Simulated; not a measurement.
Na2Te (antifluorite) under strain

Antifluorite Na2Te, relaxed with r2SCAN in a PAW code. Space group Fm-3m (No. 225), cubic; a = 7.278 Å in the conventional setting, 32.13 Å³ an atom. Te has 8 Na at 3.15 Å; Na has 4 Te at 3.15 Å.

The axes x, y and z are those of this cell:
```xyz
3
Lattice="0.0000 3.6391 3.6391 3.6391 0.0000 3.6391 3.6391 3.6391 0.0000" Properties=species:S:1:pos:R:3 pbc="T T T"
Te    0.0000    0.0000    0.0000
Na    1.8195    1.8195    1.8195
Na    5.4586    5.4586    5.4586
```

Unstrained: PBE gives a direct gap of 2.088 eV at Γ. The r2SCAN gap is direct at Γ: 2.668 eV. With HSE06 the gap is 2.886 eV and direct, at Γ. Meshes: PBE 6×6×6, r2SCAN 6×6×6, HSE06 4×4×4. Strains are changes of length per length. After each strain the atoms were relaxed again with r2SCAN within the symmetry that the strain leaves, so tilts or polar shifts that break it weren't tested; points keep the names that they have in the unstrained zone. (Simulation; spin polarisation is off.)

Changes of the least gap in eV (an overlap counts as a negative gap):

| strain | volume change (%) | space group | PBE | r2SCAN | HSE06 | energy rise, r2SCAN (meV/atom) |
| --- | --- | --- | --- | --- | --- | --- |
| uniaxial -2.1 % along z | -2.1 | I4/mmm | +0.028 | +0.033 | +0.033 | 1.6 |
| biaxial -1.55 % in x and y, z held | -3.1 | I4/mmm | +0.072 | +0.080 | +0.081 | 2.5 |
| epitaxial -5.77 % in the plane normal to [111], free normal strain +3.85 % | -7.8 | R-3m | -0.013 | -0.010 | 0.000 | 32.4 |

Uniaxial -2.1 % along z, other directions held. HSE06: the gap goes from 2.886 to 2.919 eV (+0.033 eV); with r2SCAN the top three valence levels at Γ, degenerate before, become 1+2 from the top over 42 meV. Stress change with r2SCAN, compression positive: xx +0.30, yy +0.30, zz +0.77 GPa.

Biaxial -1.55 % in x and y, z held. HSE06: the gap goes from 2.886 to 2.967 eV (+0.081 eV); with r2SCAN the top three valence levels at Γ, degenerate before, become 2+1 from the top over 33 meV. Stress change with r2SCAN, compression positive: xx +0.81, yy +0.81, zz +0.45 GPa.

Epitaxial -5.77 % in the plane normal to [111], free normal strain +3.85 %. HSE06: the gap goes from 2.886 to 2.886 eV (0.000 eV); with r2SCAN the top three valence levels at Γ, degenerate before, become 2+1 from the top over 408 meV. Stress change with r2SCAN, compression positive: xx +2.02, yy +2.02, zz +2.02, xy -1.01, xz -1.01, yz -1.01 GPa.

No spin-orbit coupling is included; it can move band edges with weight on the heavy atoms by tenths of an eV.

The meshes of the hybrids are coarse, so their gaps aren't converged to the digits shown.

The splittings at Γ are without spin-orbit coupling, which regroups them where it is of like size or larger.

Wall-clock times with 3 atoms in the input: PBE single point (4 runs), 1.2 to 2.6 s each; r2SCAN single point (4 runs), 3 to 6.3 s each; HSE06 single point (4 runs), 24 to 69 s each. They ran on 2 to 4 threads of Arm Neoverse N1 (where recorded). Launch command of the longest: `dft run input.yaml --threads 2 --pin off --max-ram 2211MiB --backend cpu --events-out ev --progress --plain --runs-dir out`. This isn't a like-for-like benchmark. Some hosts were shared, and the program was a development build.
